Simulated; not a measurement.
All numbers below come from an electronic-structure code, DFT PBE, scalar-relativistic, plane waves, PAW, and for the lanthanide a 4f-in-core norm-conserving potential. Cutoff 660 eV, Γ-centred meshes of about 0.25 Å⁻¹ or finer for metals and 0.3 Å⁻¹ for insulators (2π included), Gaussian smearing. No spin polarisation.

All energies are static (0 K, no zero-point motion).

Compare these two cells of NdHf₃, each relaxed at this level.

A.

```xyz
4
Lattice="3.2795 0.0000 0.0000 -1.6397 2.8401 0.0000 0.0000 0.0000 10.6674" Properties=species:S:1:pos:R:3 pbc="T T T"
Nd    0.0000    0.0000    5.3337
Hf    1.6397    0.9467    8.2099
Hf    1.6397    0.9467    2.4575
Hf    0.0000    0.0000    0.0000
```

B.

```xyz
4
Lattice="3.2135 0.0000 0.0000 0.0000 3.2135 0.0000 0.0000 0.0000 9.7090" Properties=species:S:1:pos:R:3 pbc="T T T"
Nd    0.0000    0.0000    0.0000
Hf    1.6067    1.6067    7.0067
Hf    0.0000    0.0000    4.8545
Hf    1.6067    1.6067    2.7023
```

Task: Which form is favoured at zero pressure, and by what margin per atom?

Result: A is lower, by 25 meV/atom. A has Nd and Hf ordered on hcp sites, space group P-6m2 (No. 187), 24.8 Å³/atom and no gap on its mesh; B has Nd and Hf ordered on fcc sites, space group P4/mmm (No. 123), 25.1 Å³/atom and no gap. Counting all near atoms (those within 1.25 times the shortest distance at each site), A and B both have Nd 12, Hf 12. Even the lower one lies +0.12 eV/atom against the reference forms of the elements (uncorrected), so neither is stable at this level. Both come from trial cells of a structure search.

For metals, differences of a few meV/atom aren't resolved. These runs have no spin–orbit coupling, which can matter for Hf. With atoms moved at random, A came back. B had no clear such test and can be a saddle point.

The lanthanide is trivalent by construction, without f bands, f moments or other valences.

Wall time of the runs, where recorded: PBE cell relaxation (2 runs, 4 atoms), 3.9 to 5 min each on one thread; PBE phonon run, 9.5 min on 3 threads. They ran on Arm Neoverse V2. Launch command of the longest: `dft run input.yaml --threads 3 --pin off --max-ram 8448MiB --backend cpu --events-out ev --progress --plain --runs-dir out`. This isn't a like-for-like benchmark. The hosts were shared, so the times are rough. The program was a development build.
